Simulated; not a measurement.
SrBr2, CdCl2 type (no longer in that coordination), relaxed with r2SCAN+rVV10, was run under altered settings. All numbers are computed, without spin polarisation but where a row says otherwise.

```
Sr Br
1.0
     2.59881    1.50042    4.24184
    -2.59881    1.50042    4.24184
     0.00000   -3.00085    4.24184
Sr Br
1 2
Direct
  0.00000 0.00000 0.00000
  0.25007 0.25007 0.25007
  0.74993 0.74993 0.74993
```

The base run's other keys:
```yaml
kpoints:
  mp_grid: { grid: [4, 4, 4] }
hamiltonian:
  xc: hse06
scf:
  occupations: { method: fixed }
  n_extra_bands: 4
```

It takes 12 iterations with 1917 plane waves at 420 eV and 13 k points, and leaves a mean stress of +0.83 GPa. The gap over this mesh is 5.391 eV. It ran on 4 threads of Arm Neoverse N1, on a shared host.

Outcomes, with energy and stress as changes against the base:
```tsv
setting	outcome	ΔF (meV/atom)	Δ mean stress (GPa)	gap on the mesh (eV)	iterations	wall time
hamiltonian.xc: lc_wpbe	converged	–	-0.4	10.315	14	23 s
scf.exx.singularity: regularized	converged	0.0	0.0	5.391	12	17 s
PBE hybrid, exx coeff 0.3, unscreened	converged	–	-0.1	6.459	13	17 s
PBE hybrid, exx coeff 0.15, omega 0.2078 1/Å	converged	–	+0.2	4.933	10	17 s
kpoints.mp_grid.grid: [8, 8, 1]	converged, warned	-19.0	-0.6	5.429	12	30 s
```
A dash marks a value that wasn't obtained or can't be compared. Stress is positive in compression. Its mean hides that meshes of lower symmetry stress the axes unequally. The base took 17 s.

- hamiltonian.xc: lc_wpbe. The mean stress moves by -0.4 GPa and the gap on the mesh by +4.924 eV (to 10.315). It's another functional on the same cell, so totals aren't comparable.
- PBE hybrid, exx coeff 0.3, unscreened. That is 30 % exact exchange, at all ranges, against HSE06's 25 % screened at 0.208 1/Å. The mean stress moves by -0.1 GPa and the gap on the mesh by +1.068 eV (to 6.459). Totals of different functionals aren't comparable.
- PBE hybrid, exx coeff 0.15, omega 0.2078 1/Å. That is 15 % exact exchange, screened with ω = 0.2078 1/Å, against HSE06's 25 % screened at 0.208 1/Å. The mean stress moves by +0.2 GPa and the gap on the mesh by -0.458 eV (to 4.933). Totals of different functionals aren't comparable.
- kpoints.mp_grid.grid: [8, 8, 1]. The free energy moves by -19.0 meV an atom, the mean stress by -0.6 GPa (single components by up to 2.0) and the gap on the mesh by +0.038 eV (to 5.429). The mesh breaks the crystal's symmetry, so the stress, and any force that symmetry no longer fixes, lose it too. The mesh is too coarse. Warned: symmetry narrowed by mesh.

Within 1 meV an atom, 0.1 GPa and 0.005 eV of the base stay: scf.exx.singularity: regularized.

Spin-orbit coupling is left out.

The stress of a hybrid is loosely converged in these runs.

The meshes of the hybrids are coarse, so their gaps aren't converged to the digits shown.
